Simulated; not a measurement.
**Levels of theory for SnGe3Te4 (rhombohedral GeTe sites, Cm)**

All numbers come from a PAW code. No magnetic order and no zero-point or thermal motion; the cell was built from a prototype and may be hypothetical.

The cell is an 8-atom cell of SnGe3Te4 built on rhombohedral GeTe (relaxed group Cm); cell and atoms were relaxed with r2SCAN. It is monoclinic, Cm (No. 8); conventional cell a = 12.361 Å, b = 8.530 Å, c = 4.469 Å, β = 93.8°, 29.38 Å³ an atom. Around Ge lie 3 Te at 2.83–2.86 Å; around Te lie 3 Ge at 2.85–2.86 Å and 1 Sn at 3.31 Å; around Ge lie 3 Te at 2.81–2.85 Å; around Te lie 2 Ge at 2.81–2.83 Å and 2 Sn at 3.00–3.32 Å; around Sn lie 6 Te at 3.00–3.32 Å; around Te lie 2 Ge at 2.82 Å and 1 Sn at 3.01 Å.

```cif
data_structure
_symmetry_space_group_name_H-M 'Cm'
_symmetry_Int_Tables_number 8
_cell_length_a 12.3610
_cell_length_b 8.5300
_cell_length_c 4.4687
_cell_angle_alpha 90.000
_cell_angle_beta 93.798
_cell_angle_gamma 90.000
_cell_volume 470.14
loop_
_atom_site_label
_atom_site_type_symbol
_atom_site_symmetry_multiplicity
_atom_site_Wyckoff_symbol
_atom_site_fract_x
_atom_site_fract_y
_atom_site_fract_z
_atom_site_occupancy
Ge1 Ge 2 a 0.50166 0.00000 0.98794 1
Te1 Te 2 a 0.73320 0.00000 0.06053 1
Ge2 Ge 4 b 0.25640 0.75221 0.47704 1
Te2 Te 4 b 0.48401 0.75987 0.55188 1
Sn1 Sn 2 a 0.99916 0.00000 0.00448 1
Te3 Te 2 a 0.24316 0.00000 0.05721 1
```

Gaps on the r2SCAN cell, each the least over its mesh and the special points:

| level | k mesh | gap (eV) | kind | edges | least direct gap (eV) |
| --- | --- | --- | --- | --- | --- |
| PBE | 4×4×6 | 0.41 | indirect | A–Γ (0.30) → Γ | 0.43 |
| PBE+SOC | 4×4×6 | 0.31 | indirect | A–Γ (0.30) → Γ | 0.39 |
| r2SCAN | 4×4×6 | 0.53 | direct | Γ | 0.53 |
| HSE06 | 2×2×4 | 0.72 | direct | Γ | 0.72 |

PBE, PBE+SOC: smearing of 0.02 eV; the others have fixed occupations.
Wave cutoffs: 420 eV, 500 eV (r2SCAN).
Points off the special ones are mesh points or PBE's searched band edges, reused at the other levels. Set aside, since their points miss a band edge that the other levels read or their mesh is too coarse: PBE0.

The HSE06 gap is direct at Γ: 0.72 eV. Spin-orbit coupling changes the PBE gap by -0.10 eV, to 0.31 eV.

r2SCAN covers 39 % of the step from PBE to HSE06. For gaps to 0.1 eV, spin-orbit coupling (up to 0.10 eV here) is at the margin. Direct and least gap lie within 0.04 eV at some levels, so the kind of gap isn't settled.

Only the levels marked +SOC include spin-orbit coupling.

The meshes of the hybrids are coarse, so their gaps aren't converged to the digits shown.

Time and hardware: 6 timed runs behind this (inputs of 8 atoms) took 27 s to 3.7 min of wall time each (median 60 s), on 2 threads of AMD EPYC 7R13 (Zen 3), plus one NVIDIA H100 GPU for 2 of the runs. Of these: PBE band structure, 42 s on 2 threads; r2SCAN single point, 43 s on 2 threads; HSE06 single point, 76 s on one NVIDIA H100 GPU, with 2 threads; PBE relaxation, 1.9 min on 2 threads; r2SCAN relaxation, 3.7 min on 2 threads. Launch command of the longest: `dft run input.yaml --threads 2 --pin off --max-ram 20275MiB --backend cpu --events-out ev --progress --plain --runs-dir out`. Each time covers all that its run computed. The hosts were shared, and the program was a development build.
